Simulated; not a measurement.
Method: DFT PBE, scalar-relativistic, plane waves, PAW. Settings: cutoff 420 eV, Γ-centred meshes spaced at most about 0.3 Å⁻¹, and about 0.25 Å⁻¹ or finer for metals (2π included), Gaussian smearing. No spin polarisation.

Temperature and zero-point effects are left out.

Two relaxed structures of InSb2As3:

A.

```cif
data_structure
_symmetry_space_group_name_H-M 'I4/mmm'
_symmetry_Int_Tables_number 139
_cell_length_a 4.1083
_cell_length_b 4.1083
_cell_length_c 17.4764
_cell_angle_alpha 90.000
_cell_angle_beta 90.000
_cell_angle_gamma 90.000
_cell_volume 294.96
loop_
_atom_site_label
_atom_site_type_symbol
_atom_site_symmetry_multiplicity
_atom_site_Wyckoff_symbol
_atom_site_fract_x
_atom_site_fract_y
_atom_site_fract_z
_atom_site_occupancy
In1 In 2 a 0.00000 0.00000 0.00000 1
Sb1 Sb 4 e 0.50000 0.50000 0.16690 1
As1 As 4 e 0.00000 0.00000 0.16774 1
As2 As 2 b 0.50000 0.50000 0.00000 1
```

B.

```cif
data_structure
_symmetry_space_group_name_H-M 'P-3m1'
_symmetry_Int_Tables_number 164
_cell_length_a 4.1139
_cell_length_b 4.1139
_cell_length_c 10.1020
_cell_angle_alpha 90.000
_cell_angle_beta 90.000
_cell_angle_gamma 120.000
_cell_volume 148.06
loop_
_atom_site_label
_atom_site_type_symbol
_atom_site_symmetry_multiplicity
_atom_site_Wyckoff_symbol
_atom_site_fract_x
_atom_site_fract_y
_atom_site_fract_z
_atom_site_occupancy
In1 In 1 b 0.00000 0.00000 0.50000 1
Sb1 Sb 2 d 0.66667 0.33333 0.83139 1
As1 As 1 a 0.00000 0.00000 0.00000 1
As2 As 2 d 0.33333 0.66667 0.66729 1
```

Question: Which arrangement of the elements on these sites is preferred, and by what margin?

Answer: They are level within the accuracy (6 meV/atom apart, with A the lower in these runs). The two share one framework of sites and differ in which element sits where. A has space group I4/mmm (No. 139), 24.6 Å³/atom and no gap on its mesh; B has space group P-3m1 (No. 164), 24.7 Å³/atom and no gap. Counting As atoms around In and Sb (those within 1.25 times the shortest such distance or 1.15 times the sum of covalent radii), A and B both have In 6, Sb 6. In A, In is surrounded by 6 As at 2.90–2.93 Å; Sb is surrounded by 6 As at 2.89–2.92 Å; around As on a site of symmetry 4mm lie 5 Sb at 2.89–2.91 Å and 1 In at 2.93 Å; 1 more site not described. In B, around In lie 6 As at 2.92 Å; Sb has 6 As at 2.90–2.92 Å; As on a site of symmetry -3m has 6 Sb at 2.92 Å; 1 more site not described. Both come from invented guesses. The lowest form computed isn't among them: it has space group Cm (No. 8), 26.0 Å³/atom and lies 24 meV/atom below the best shown.

The k mesh leaves some 4 meV/atom of noise in the energy of each metallic cell. These runs have no spin–orbit coupling, which can matter for Sb. Cells relaxed within their symmetry can be saddle points.
